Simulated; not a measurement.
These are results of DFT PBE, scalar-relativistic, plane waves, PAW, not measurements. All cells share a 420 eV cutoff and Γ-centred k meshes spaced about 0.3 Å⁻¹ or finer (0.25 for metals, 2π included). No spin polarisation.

Structures of Bi₂TeO₄, relaxed with PBE:

A.

```cif
data_structure
_symmetry_space_group_name_H-M 'I4mm'
_symmetry_Int_Tables_number 107
_cell_length_a 6.6373
_cell_length_b 6.6373
_cell_length_c 6.8151
_cell_angle_alpha 90.000
_cell_angle_beta 90.000
_cell_angle_gamma 90.000
_cell_volume 300.23
loop_
_atom_site_label
_atom_site_type_symbol
_atom_site_symmetry_multiplicity
_atom_site_Wyckoff_symbol
_atom_site_fract_x
_atom_site_fract_y
_atom_site_fract_z
_atom_site_occupancy
Bi1 Bi 4 b 0.00000 0.50000 0.31872 1
Te1 Te 2 a 0.00000 0.00000 0.68964 1
O1 O 8 c 0.30170 0.30170 0.29997 1
```

B.

```cif
data_structure
_symmetry_space_group_name_H-M 'R-3m:H'
_symmetry_Int_Tables_number 166
_cell_length_a 3.8780
_cell_length_b 3.8780
_cell_length_c 25.7890
_cell_angle_alpha 90.000
_cell_angle_beta 90.000
_cell_angle_gamma 120.000
_cell_volume 335.88
loop_
_atom_site_label
_atom_site_type_symbol
_atom_site_symmetry_multiplicity
_atom_site_Wyckoff_symbol
_atom_site_fract_x
_atom_site_fract_y
_atom_site_fract_z
_atom_site_occupancy
Bi1 Bi 6 c 0.33333 0.66667 0.89428 1
Te1 Te 3 a 0.00000 0.00000 0.00000 1
O1 O 6 c 0.33333 0.66667 0.80200 1
O2 O 6 c 0.66667 0.33333 0.70696 1
```

C.

```cif
data_structure
_symmetry_space_group_name_H-M 'I4/mmm'
_symmetry_Int_Tables_number 139
_cell_length_a 4.2609
_cell_length_b 4.2609
_cell_length_c 12.5367
_cell_angle_alpha 90.000
_cell_angle_beta 90.000
_cell_angle_gamma 90.000
_cell_volume 227.61
loop_
_atom_site_label
_atom_site_type_symbol
_atom_site_symmetry_multiplicity
_atom_site_Wyckoff_symbol
_atom_site_fract_x
_atom_site_fract_y
_atom_site_fract_z
_atom_site_occupancy
Bi1 Bi 4 e 0.00000 0.00000 0.33762 1
Te1 Te 2 a 0.00000 0.00000 0.00000 1
O1 O 4 c 0.00000 0.50000 0.00000 1
O2 O 4 d 0.00000 0.50000 0.25000 1
```

With PBE the energies per atom relative to A are: B +76 meV, C −36 meV.

Question: Does r2SCAN, as single points on these cells at 500 eV, keep the order?

Answer: The order stays C < A < B.

```tsv
cell	group	coarse PBE screen (meV/atom, to 10)	PBE, fine mesh (meV/atom)	r2SCAN at the PBE cell (meV/atom)	r2SCAN pressure (GPa)	gap PBE (eV)	gap r2SCAN (eV)
A	I4mm	0	0	0	-3.0	0.00	0.00
B	R-3m	80	76	108	-3.3	0.00	0.00
C	I4/mmm	-10	-36	-55	-3.9	0.00	0.00
```

Energies count from A, gaps are read on the mesh, and pressure is positive in compression.

No dispersion correction is applied, so the spacing and binding between layers, chains or molecules are poorly described (I4/mmm), and this can change margins and order among such cells. Spin–orbit coupling, which can matter for Bi and Te, is left out. The zero gap of I4/mmm may come from the functional, which often closes small gaps, or the cell may be a true semimetal. With atoms moved at random, C (by 59 meV/atom) fell into a lower structure. A and B had no clear such test and can be saddle points.

Wall-clock times, where recorded: r2SCAN single point (3 runs, 7 atoms), 47 to 79 s each on one thread; PBE cell relaxation (3 runs, 7 atoms), 3.1 to 4.9 min each on one thread; PBE phonon run, 34 min on 3 threads. They ran on Intel Xeon Platinum 8375C (Ice Lake). Launch command of the longest: `dft run input.yaml --threads 3 --pin off --max-ram 7680MiB --backend cpu --events-out ev --progress --plain --runs-dir out`. This isn't a like-for-like benchmark. The hosts were shared, so the times are rough. The program was a development build.
